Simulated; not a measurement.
A generator proposed this cell of Al₃HgF₄.

```
Al Hg F
1.0
    -2.66648    2.66648    2.66648
     2.66648   -2.66648    2.66648
     2.66648    2.66648   -2.66648
Al Hg F
3 1 4
Cartesian
  2.6665 0.0000 0.0000
  0.0000 2.6665 0.0000
  0.0000 0.0000 2.6665
  0.0000 0.0000 0.0000
  1.3332 1.3332 1.3332
  1.3332 1.3332 -1.3332
  1.3332 -1.3332 1.3332
  -1.3332 1.3332 1.3332
```

The calculation used DFT PBE, scalar-relativistic, plane waves, PAW. Plane waves to 420 eV, a k mesh through Γ of 4×4×4 on the computed 8-atom cell and Gaussian smearing (0.10 eV); no spin polarisation.

The zero of energy is the elements' standard structures at the same level (F₂ as a molecule); no fitted shifts are applied. The references include crystalline Hg.

**Question.** What does a single point on this coarse mesh give?

**Answer.** The pressure is 90.8 GPa (it wants to expand), the largest force is 0.00 eV/Å (symmetry fixes the atoms), and the energy is +0.13 eV/atom against the elements. The shortest distance is 2.31 Å.

**Question.** Is it a good guess?

**Answer.** A poor one: relaxing gains about 1.1 eV/atom (the start's value is from the coarse mesh, so the gain is rough) in 14 ionic steps and ends at −0.97 eV/atom on the finer mesh. The symmetry stays Im-3m (No. 229). The volume per atom grows by 65.1 %, from 9.5 to 15.7 Å³. The shortest distance goes from 2.31 Å (Al–F and Hg–F) to 2.73 Å (Al–F and Hg–F). Conventional cell: a = 6.303 Å. Al has 8 F at 2.73 Å, 2 Hg at 3.15 Å and 4 Al at 3.15 Å; Hg has 8 F at 2.73 Å and 6 Al at 3.15 Å; around F lie 2 Hg at 2.73 Å, 6 Al at 2.73 Å and 6 F at 3.15 Å (long contacts).

The last run used an 8×8×8 mesh for its 8-atom cell and Gaussian smearing of 0.10 eV. Spin–orbit coupling, which can matter for Hg, is left out. An odd number of electrons in the primitive cell allows no gap without spin; a larger cell or a magnetic state could open one. The relaxation can't lower the symmetry of the start, and the grade says only how near the guess is to its own end. A structure relaxed within its symmetry needn't be a true minimum.

Wall times with 8 atoms in the input, where recorded: PBE single point, 2.9 s; PBE cell relaxation (2 runs), 30 to 44 s each. They ran on one thread of Arm Neoverse N1. Launch command: `dft run input.yaml --threads 1 --pin off --max-ram 2048MiB --backend cpu --events-out ev --progress --plain --runs-dir out`. This isn't a like-for-like benchmark. The hosts were shared with other jobs. The program was a development build.
